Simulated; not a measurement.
Stability of a relaxed cell of HfRu2

Atoms and cell were relaxed at zero pressure (7.3 % in volume from the start). The relaxed cell:

```
Ru Hf
1.0
     0.00000    3.66518    3.66518
     3.66518    0.00000    3.66518
     3.66518    3.66518    0.00000
Ru Hf
4 2
Cartesian
  4.5815 4.5815 4.5815
  4.5815 2.7489 2.7489
  2.7489 2.7489 4.5815
  2.7489 4.5815 2.7489
  0.0000 0.0000 0.0000
  1.8326 1.8326 1.8326
```

Space group Fd-3m (No. 227); conventional cell a = 7.330 Å, b = 7.330 Å, c = 7.330 Å, α = 90.00°, β = 90.00°, γ = 90.00°.

Computed with plane-wave PAW DFT: PBE, 420 eV cutoff, 8×8×8 Γ-centred mesh, cold occupations of width 0.046 eV. Spin: none; no U, no spin-orbit coupling.

Task: What is its formation energy?

Result: -0.341 eV an atom at 0 K against the elements' lowest computed crystals and the free molecules of gases, with no empirical correction.

Task: Does it lie on the convex hull?

Result: Among the phases that we computed and relaxed alike, the lowest mixture with other formulas is 33 % Ru + 67 % HfRu (shares of atoms). The cell lies 171 meV an atom above it, so it would gain by splitting into them.

The start was: a known structure type with other elements put in, at an estimated volume. An invented cell need not be a known compound.

Caveats: differences under 20 meV an atom lie within the error of meshes and cutoff; no moments were allowed, so a magnetic state may lie lower; the relaxation keeps the start's symmetry, so a distorted cell may lie lower.

Cost: the run behind this (6 atoms in its input) needed 61 s (wall time) on 2 threads (processor not recorded). Launch command: `dft run input.yaml --threads 2 --pin off --max-ram 3584MiB --backend cpu --events-out ev --progress --plain --runs-dir out`. The program was a development build.
